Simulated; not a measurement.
The cell below belongs to a search over invented structures; it isn't taken from experiment.

Input and command of a plane-wave DFT calculation:

```yaml
crystal:
  lattice:
    - [4.0335601882, 0.0, 0.0]
    - [0.0, 4.0335601882, 0.0]
    - [0.0, 0.0, 5.7178170236]
  atoms:
    - { symbol: Al, position: [0.0, 0.5, 0.7529058271] }
    - { symbol: Al, position: [0.0, 0.5, 0.2470941729] }
    - { symbol: Al, position: [0.5, 0.0, 0.7529058271] }
    - { symbol: Al, position: [0.5, 0.0, 0.2470941729] }
    - { symbol: Fe, position: [0.5, 0.5, 0.0] }
    - { symbol: Co, position: [0.0, 0.0, 0.0] }
    - { symbol: Co, position: [0.0, 0.0, 0.5] }
    - { symbol: Co, position: [0.5, 0.5, 0.5] }
basis:
  ecutwfc: 420
kpoints:
  mp_grid: { grid: [10, 10, 8] }
hamiltonian:
  xc: pbe
scf:
  occupations: { method: gaussian, width: 0.1 }
output:
  forces: true
  stress: true
  eigenvalues: true
  write_density: true
  write_potential: true
  elf: true
  volumetric_format: npy
relax:
  adjacent_minimum: "off"
  f_tol: 0.01
  max_steps: 80
  cell: { stress_tol: 0.05 }
```

```bash
dft run input.yaml --threads 1 --pin off --max-ram 2560MiB --backend cpu --events-out ev --progress --plain --runs-dir out
```

Processor: Intel(R) Xeon(R) Platinum 8259CL CPU @ 2.50GHz (Skylake/Cascade Lake), 1 thread, on a host shared with other jobs.

Problem. How long does it run, and how much memory does it take?

Solution. About 100 s, peak memory 0.69 GiB. It solves 48 bands at 105 k points (after reduction by symmetry) with about 1843 plane waves (on the last cell), in 20 SCF iterations over 3 ionic steps.
